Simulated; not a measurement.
# GeSe: the cost of one run

Program: an electronic-structure code. Level of theory: DFT LDA+D3(BJ), scalar-relativistic, plane waves, PAW. These are calculated values, not measurements.

4 further runs of the same task are left out: 4 set aside as unsound or not needed.

## 1. Starting point

It takes space group Fm-3m (No. 225, cubic). The conventional cell has a = 5.443 Å, b = 5.443 Å, c = 5.443 Å, α = 90.00°, β = 90.00°, γ = 90.00°. Around Ge (site symmetry m-3m) lie 6 Se at 2.72 Å. Se (site symmetry m-3m) is surrounded by 6 Ge at 2.72 Å.

Coordinates:

```cif
data_structure
_symmetry_space_group_name_H-M 'P 1'
_symmetry_Int_Tables_number 1
_cell_length_a 3.8487
_cell_length_b 3.8487
_cell_length_c 3.8487
_cell_angle_alpha 60.000
_cell_angle_beta 60.000
_cell_angle_gamma 60.000
_cell_volume 40.31
loop_
_atom_site_label
_atom_site_type_symbol
_atom_site_fract_x
_atom_site_fract_y
_atom_site_fract_z
_atom_site_occupancy
Ge1 Ge 0.00000 0.00000 0.00000 1
Se1 Se 0.50000 0.50000 0.50000 1
```

It goes back to an entry of the Materials Project, which need not be the stable form.

This cell was relaxed beforehand with the same method: volume 20.16 Å³/atom, gap on the mesh 0.42 eV.

## 3. Setting up the map

Gamma surface: rigid slide across a plane, one fault a cell; the plane is (1 1 1) of the conventional cell, and the faces at the cut hold Ge and Se.

First coordinate, slide along a1: 6 values from 0.000 to 0.833, periodic. Second coordinate, slide along a2: 6 values from 0.000 to 0.833, periodic.

Nothing else is relaxed (rigid halves, spacing across the cut fixed). Energies count from the perfect crystal.

The two vectors of the plane (Å): (2.721, -2.721, 0.000); (2.721, 0.000, -2.721).

(The set-up runs are not shown.)

## 4. The run at (2/6, 2/6) of the map's two axes

input.yaml

```yaml
crystal:
  lattice:
    - [2.7214611394, -2.7214611394, 0.0]
    - [2.7214611394, 0.0, -2.7214611394]
    - [7.2572297051, 4.5357685657, 4.5357685657]
  atoms:
    - { symbol: Ge, position: [0.5833388889, 0.5833388889, 0.2499833333] }
    - { symbol: Ge, position: [-0.30555, -0.30555, 0.91665] }
    - { symbol: Ge, position: [0.1388944444, 0.1388944444, 0.5833166667] }
    - { symbol: Se, position: [0.4166722222, 0.4166722222, 0.7499833333] }
    - { symbol: Se, position: [0.8611166667, -0.1388833333, 0.41665] }
    - { symbol: Se, position: [0.3055611111, 0.3055611111, 0.0833166667] }
basis:
  ecutwfc: 420
kpoints:
  mp_grid: { grid: [10, 10, 4] }
hamiltonian:
  xc: lda
  pseudopotentials: { kind: paw, paw: { folder: soft_1 } }
  dispersion: d3bj
scf:
  occupations: { method: gaussian, width: 0.05 }
output:
  forces: true
  stress: true
  eigenvalues: true
```

The run is started by

```bash
dft run input.yaml --threads 2 --pin off --max-ram 4096MiB --backend cpu --events-out ev --progress --plain --runs-dir out
```

Q: Estimate wall time and peak memory on 2 threads of Arm Neoverse N1, shared host.

About 68 s, with a peak of 0.73 GiB.
